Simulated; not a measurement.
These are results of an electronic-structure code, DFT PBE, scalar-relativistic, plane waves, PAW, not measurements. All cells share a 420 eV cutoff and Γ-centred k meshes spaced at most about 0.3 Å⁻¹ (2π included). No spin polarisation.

Temperature and zero-point effects are left out.

Two relaxed structures of BeCd2S3:

A.

Space group Cmc2_1 (No. 36). a = 11.813 Å, b = 6.832 Å, c = 6.353 Å, α = 90.00°, β = 90.00°, γ = 90.00°
| atom | site | symmetry | x | y | z |
| --- | --- | --- | --- | --- | --- |
| Be | 4a | m.. | 0.5000 | 0.6528 | 0.4985 |
| Cd | 8b | 1 | 0.6590 | 0.1736 | 0.4955 |
| S | 8b | 1 | 0.6459 | 0.8104 | 0.5936 |
| S | 4a | m.. | 0.5000 | 0.3781 | 0.6579 |

B.

Space group Cc (No. 9). a = 6.762 Å, b = 11.931 Å, c = 6.680 Å, α = 90.00°, β = 107.89°, γ = 90.00°
| atom | site | symmetry | x | y | z |
| --- | --- | --- | --- | --- | --- |
| Be | 4a | 1 | 0.5037 | 0.4244 | 0.5063 |
| Cd | 4a | 1 | 0.5048 | 0.0858 | 0.5017 |
| Cd | 4a | 1 | 0.9968 | 0.2398 | 0.5006 |
| S | 4a | 1 | 0.8323 | 0.4147 | 0.6033 |
| S | 4a | 1 | 0.9003 | 0.0609 | 0.6613 |
| S | 4a | 1 | 0.3871 | 0.2756 | 0.6020 |

Question: Which form is favoured at zero pressure, and by what margin per atom?

Answer: A is lower, by 16 meV/atom. A has Be and Cd ordered on wurtzite sites, space group Cmc2_1 (No. 36), 21.4 Å³/atom and a gap of 1.97 eV on its mesh; B has Be and Cd ordered on zinc blende sites, space group Cc (No. 9), 21.4 Å³/atom and a gap of 1.82 eV. In A, Be has 4 S at 2.12–2.17 Å; around Cd lie 4 S at 2.56 Å; S on a site of symmetry 1 is surrounded by 1 Be at 2.12 Å and 3 Cd at 2.56 Å; 1 more site not described. In B, around Be lie 4 S at 2.12–2.20 Å; Cd on its first site has 4 S at 2.54–2.57 Å; S on its first site is surrounded by 1 Be at 2.12 Å and 3 Cd at 2.54–2.56 Å; 3 more sites not described. Both come from invented guesses.

Kohn–Sham gaps at this level usually fall short of measured ones. Cells relaxed within their symmetry can be saddle points.
